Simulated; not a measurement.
## Which functional gives which lattice for YbSi₂?

Starting cell:

```
Yb Si
1.0
     3.94590    0.00000    0.00000
    -1.97295    3.41725    0.00000
     0.00000    0.00000    3.71927
Yb Si
1 2
Direct
  0.00000 0.00000 0.00000
  0.33333 0.66667 0.50000
  0.66667 0.33333 0.50000
```

Plane waves and PAW, scalar-relativistic (no spin–orbit coupling), 8×8×6 k-mesh. No spin polarisation. In the setting of the table the starting cell (space group P6/mmm) has 3.946 × 3.946 × 3.719 Å, angles 90.0 / 90.0 / 120.0°. Each functional was followed to zero pressure with shape and atoms relaxed, then fitted over four more volumes within ±4 % of it.

**Question.** What cell, stiffness and gap does each give?

**Answer.** 
```
    functional  V0 (Å³/atom)                                                  cell  B0 (GPa)  B′ from the pressures               gap on the mesh  cutoff (eV)
   revPBE + D4         17.48  3.992 × 3.992 × 3.802 Å, angles 90.0 / 90.0 / 120.0°        81                      –  zero (metallic on this mesh)          420
        r2SCAN         18.27  4.012 × 4.012 × 3.931 Å, angles 90.0 / 90.0 / 120.0°        72                      –  zero (metallic on this mesh)          500
      PBE + D4         17.62  3.996 × 3.996 × 3.820 Å, angles 90.0 / 90.0 / 120.0°        79                      –  zero (metallic on this mesh)          420
r2SCAN + rVV10         18.01  4.002 × 4.002 × 3.894 Å, angles 90.0 / 90.0 / 120.0°        76                      –  zero (metallic on this mesh)          500
```

The volumes span 4.5 %, from revPBE + D4 to r2SCAN, and the stiffness falls as the cell grows. B′ is left blank where a third-order fit to these five points leaves it in doubt. Pairwise dispersion terms leave out the screening by a metal's electrons, and so tend to pull metals in too far. Adding rVV10 to r2SCAN pulls the cell in by 1.4 %. Of 5 runs of this kind 1 is left out: 1 is in doubt (a loose fit, a gap or moment that comes and goes along the fit, no cell at zero pressure, a state that may not be the lowest or a known fault).

Caveats: the cell was built on a prototype listed for this compound, which may not be its ambient form; without a Hubbard U or exact exchange f levels lie too near the Fermi level, so a zero gap can be false.

Points behind the fit for PBE + D4:

```
V (Å³/atom)  E − Emin (meV/atom)  P (GPa)
     16.906                 8.16     3.85
     17.258                 1.98     1.86
     17.611                 0.00     0.09
     17.963                 1.58    -1.37
     18.315                 5.99    -2.61
```

Timing: 24 of the runs behind this (inputs of 3 atoms) took 2.2 to 11 s of wall time each (median 5.8 s), on 4 threads of Arm Neoverse V1. Launch command: `dft run input.yaml --threads 4 --pin off --max-ram 6144MiB --backend cpu --events-out ev --progress --plain --runs-dir out`. The hosts were shared with other jobs. The program was a development build.
